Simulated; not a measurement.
**KHg2: rattling a relaxed structure**

It was reached by relaxing an invented guess, and it needn't be the stable form of this composition.

All numbers below come from DFT PBE, scalar-relativistic, plane waves, PAW. Cutoff 420 eV; k points 8×8×8 on the computed 6-atom cell (Γ-centred); Gaussian smearing, width 0.10 eV; no spin polarisation.

The cell below (6 atoms, space group Imma (No. 74)) is relaxed within its symmetry.

```xyz
6
Lattice="-2.6775 4.0696 4.6987 2.6775 -4.0696 4.6987 2.6775 4.0696 -4.6987" Properties=species:S:1:pos:R:3 pbc="T T T"
K     0.0000    2.0348    5.1426
K     2.6775    2.0348   -0.4439
Hg    0.0000    0.4254    1.5352
Hg    0.0000    3.6443    1.5352
Hg    2.6775    3.6443    3.1635
Hg    2.6775    0.4254    3.1635
```

For the test a repeat of it with 12 atoms (edges 6.77, 6.77, 9.74 Å) was strained at random (σ = 1.5 % a component), the atoms were moved at random (σ = 0.05 Å), and all was relaxed again on a coarse 4×4×4 mesh (in the run’s order of axes) with 0.20 eV smearing, with no symmetry imposed.

Spin–orbit coupling, which can matter for Hg, is left out.

Question: Is the structure stable against such a distortion?

Answer: It returns, within 1 meV/atom of the unmoved cell on that mesh and with the same symmetry when read at 0.1 Å (P1 at 0.01 Å, so small strains and shifts remain). So it is stable against the distortions that fit this cell and that this random move excites. Modes that don't fit the cell aren't tested.

Wall time of the runs, where recorded: PBE single point (12 atoms), 42 s; PBE cell relaxation (2 runs, 6 to 12 atoms), 3 to 9.2 min each. They ran on one thread of Intel Xeon Platinum 8488C (Sapphire Rapids). Launch command: `dft run input.yaml --threads 1 --pin off --max-ram 2560MiB --backend cpu --events-out ev --progress --plain --runs-dir out`. Each time covers all that its run computed. The hosts were shared with other jobs. The program was a development build.
